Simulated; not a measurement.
A relaxation computed with an electronic-structure code, from input to last step.

```yaml
crystal:
  lattice:
    - [4.5312352688, 0.0, 0.0]
    - [0.0, 4.5312352688, 0.0]
    - [0.0, 0.0, 6.5232348896]
  atoms:
    - { symbol: Sb, position: [0.0, 0.5, 0.203] }
    - { symbol: Sb, position: [0.0, 0.5, 0.703] }
    - { symbol: Sb, position: [0.5, 0.0, 0.297] }
    - { symbol: Sb, position: [0.5, 0.0, 0.797] }
    - { symbol: Rh, position: [0.0, 0.0, 0.0] }
    - { symbol: Rh, position: [0.5, 0.5, 0.5] }
basis:
  ecutwfc: 420
kpoints:
  mp_grid: { grid: [4, 4, 4] }
hamiltonian:
  xc: pbe
scf:
  occupations: { method: gaussian, width: 0.1 }
  lower_state_search: "off"
output:
  forces: true
  stress: true
  eigenvalues: true
relax:
  adjacent_minimum: "off"
  f_tol: 0.04
  max_steps: 70
  cell: { stress_tol: 0.4 }
```

```bash
dft run input.yaml --threads 1 --pin off --max-ram 2560MiB --backend cpu --events-out ev --progress --plain --runs-dir out
```

Method: DFT PBE, scalar-relativistic, plane waves, PAW.

Of 5 frames 5 are shown, positions in Å and forces in eV/Å; the SCF threshold varies from step to step. Steps run on the plane waves of an earlier cell, with a Pulay correction in the pressure. The basis is chosen afresh for the last frame, the zero of the energies, and at times for earlier ones too; energy and pressure step there, also at an unchanged geometry.

```xyz
6
Lattice="4.5312 0.0000 0.0000 0.0000 4.5312 0.0000 0.0000 0.0000 6.5232" Properties=species:S:1:pos:R:3:forces:R:3 pbc="T T T" step=1 free_energy_over_end_meV_per_atom=83.81 pressure_GPa=4.88
Sb    0.0000    2.2656    1.3242    0.0000    0.0000    0.7820
Sb    0.0000    2.2656    4.5858    0.0000    0.0000    0.7820
Sb    2.2656    0.0000    1.9374    0.0000    0.0000   -0.7820
Sb    2.2656    0.0000    5.1990    0.0000    0.0000   -0.7820
Rh    0.0000    0.0000    0.0000    0.0000    0.0000    0.0000
Rh    2.2656    2.2656    3.2616    0.0000    0.0000    0.0000
6
Lattice="4.6743 0.0000 0.0000 0.0000 4.6743 0.0000 0.0000 0.0000 6.4854" Properties=species:S:1:pos:R:3:forces:R:3 pbc="T T T" step=2 free_energy_over_end_meV_per_atom=16.28 pressure_GPa=-2.96
Sb    0.0000    2.3371    1.5103    0.0000    0.0000    0.2019
Sb    0.0000    2.3371    4.7530    0.0000    0.0000    0.2019
Sb    2.3371    0.0000    1.7323    0.0000    0.0000   -0.2019
Sb    2.3371    0.0000    4.9750    0.0000    0.0000   -0.2019
Rh    0.0000    0.0000    0.0000    0.0000    0.0000    0.0000
Rh    2.3371    2.3371    3.2427    0.0000    0.0000    0.0000
6
Lattice="4.5702 0.0000 0.0000 0.0000 4.5702 0.0000 0.0000 0.0000 6.4764" Properties=species:S:1:pos:R:3:forces:R:3 pbc="T T T" step=3 free_energy_over_end_meV_per_atom=1.52 pressure_GPa=1.34
Sb    0.0000    2.2851    1.6062    0.0000    0.0000    0.0292
Sb    0.0000    2.2851    4.8443    0.0000    0.0000    0.0292
Sb    2.2851    0.0000    1.6320    0.0000    0.0000   -0.0292
Sb    2.2851    0.0000    4.8702    0.0000    0.0000   -0.0292
Rh    0.0000    0.0000    0.0000    0.0000    0.0000    0.0000
Rh    2.2851    2.2851    3.2382    0.0000    0.0000    0.0000
6
Lattice="4.5993 0.0000 0.0000 0.0000 4.5993 0.0000 0.0000 0.0000 6.4723" Properties=species:S:1:pos:R:3:forces:R:3 pbc="T T T" step=4 free_energy_over_end_meV_per_atom=0.18 pressure_GPa=0.06
Sb    0.0000    2.2996    1.6079    0.0000    0.0000    0.0212
Sb    0.0000    2.2996    4.8441    0.0000    0.0000    0.0212
Sb    2.2996    0.0000    1.6282    0.0000    0.0000   -0.0212
Sb    2.2996    0.0000    4.8643    0.0000    0.0000   -0.0212
Rh    0.0000    0.0000    0.0000    0.0000    0.0000    0.0000
Rh    2.2996    2.2996    3.2361    0.0000    0.0000    0.0000
6
Lattice="4.5993 0.0000 0.0000 0.0000 4.5993 0.0000 0.0000 0.0000 6.4723" Properties=species:S:1:pos:R:3:forces:R:3 pbc="T T T" step=5 free_energy_over_end_meV_per_atom=0.00 pressure_GPa=0.06
Sb    0.0000    2.2996    1.6079    0.0000    0.0000    0.0212
Sb    0.0000    2.2996    4.8441    0.0000    0.0000    0.0212
Sb    2.2996    0.0000    1.6282    0.0000    0.0000   -0.0212
Sb    2.2996    0.0000    4.8643    0.0000    0.0000   -0.0212
Rh    0.0000    0.0000    0.0000    0.0000    0.0000    0.0000
Rh    2.2996    2.2996    3.2361    0.0000    0.0000    0.0000
```

The start puts this composition into another compound's structure type, which needn't suit it. At the end the space group is Fm-3m (tolerance 0.05 Å).

The run took 26 s on 1 thread of Intel(R) Xeon(R) 6975P-C (Granite Rapids), on a shared host, peak memory 0.51 GiB.

The k mesh is coarse.